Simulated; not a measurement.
**Levels of theory for TlCl (rocksalt)**

All numbers come from an electronic-structure code. All values are calculated for a non-magnetic cell, which may be hypothetical.

TlCl in the rocksalt structure, relaxed with r2SCAN. Space group Fm-3m (No. 225), cubic; a = 6.433 Å in the conventional setting, 33.27 Å³ an atom. Around Tl lie 6 Cl at 3.22 Å; around Cl lie 6 Tl at 3.22 Å.

```cif
data_structure
_symmetry_space_group_name_H-M 'P 1'
_symmetry_Int_Tables_number 1
_cell_length_a 4.5486
_cell_length_b 4.5486
_cell_length_c 4.5486
_cell_angle_alpha 60.000
_cell_angle_beta 60.000
_cell_angle_gamma 60.000
_cell_volume 66.55
loop_
_atom_site_label
_atom_site_type_symbol
_atom_site_fract_x
_atom_site_fract_y
_atom_site_fract_z
_atom_site_occupancy
Tl1 Tl 0.00000 0.00000 0.00000 1
Cl1 Cl 0.50000 0.50000 0.50000 1
```

Relaxed lattice by functional, symmetry kept:
```
functional  k mesh  a (Å)  volume (Å³/atom)
       PBE   8×8×8  6.531             34.83
    r2SCAN   6×6×6  6.433             33.27
    PBEsol   6×6×6  6.336             31.79
       LDA   6×6×6  6.199             29.78
     HSE06   4×4×4  6.518             34.61
```

Band edges at fixed r2SCAN geometry:

| level | k mesh | gap (eV) | kind | edges | least direct gap (eV) | rough cost |
| --- | --- | --- | --- | --- | --- | --- |
| LDA | 8×8×8 | 2.16 | direct | L | 2.16 | 3 core-seconds |
| PBE | 8×8×8 | 2.41 | direct | L | 2.41 | 5 core-seconds |
| PBE+SOC | 8×8×8 | 2.18 | direct | L | 2.18 | 18 core-seconds |
| r2SCAN | 8×8×8 | 2.71 | direct | L | 2.71 | 9 core-seconds |
| r2SCANh | 6×6×6 | 3.23 | direct | L | 3.23 | 4 core-minutes |
| HSE06 | 6×6×6 | 3.16 | direct | L | 3.16 | 3 core-minutes |
| HSE06+SOC | 4×4×4 | 2.94 | direct | L | 2.94 | 4 core-minutes |
| DDH-PBE0 | 6×6×6 | 3.74 | direct | L | 3.74 | 3 core-minutes |
| PBE0 | 6×6×6 | 3.82 | direct | L | 3.82 | 3 core-minutes |
| G0W0@PBE (198 empty bands, 120 eV, 4×4×4) | 4×4×4 | 3.66 | – | L (mesh) | – | 40 core-seconds |
| G0W0@PBE (493 empty bands, 220 eV, 4×4×4) | 4×4×4 | 3.84 | – | L (mesh) | – | 5 core-minutes |

PBE: smearing of 0.02 eV; the others have fixed occupations.
Wave cutoffs: 420 eV, 500 eV (r2SCAN, r2SCANh). Run but not listed, since they were read on a mesh alone, on too coarse a mesh, or into states of the vacuum: LC-ωPBE.
The G0W0 gap is PBE's gap over the path plus the quasiparticle shift read on the mesh. G0W0 values are finite-basis, finite-mesh values.
Costs come from shared machines and give only the order; PBE's includes the band path. The runs had 2 threads of Intel(R) Xeon(R) Platinum 8259CL CPU @ 2.50GHz (Skylake/Cascade Lake), on a shared host.

With HSE06 the gap is 3.16 eV and direct, at L. Spin-orbit coupling changes the PBE gap by -0.225 eV, to 2.18 eV; at Γ the threefold valence level splits into a fourfold and a twofold level 0.17 eV apart, the fourfold one on top.

r2SCAN covers 41 % of the step from PBE to HSE06, while HSE06 needs about 21 times r2SCAN's rough cost (on a coarser mesh). All these functionals give a gap of the same kind, direct.

Only the levels marked +SOC include spin-orbit coupling.

With a shallow d shell on the cation, G0W0 converges slowly in bands and cutoff, so these values are in doubt.
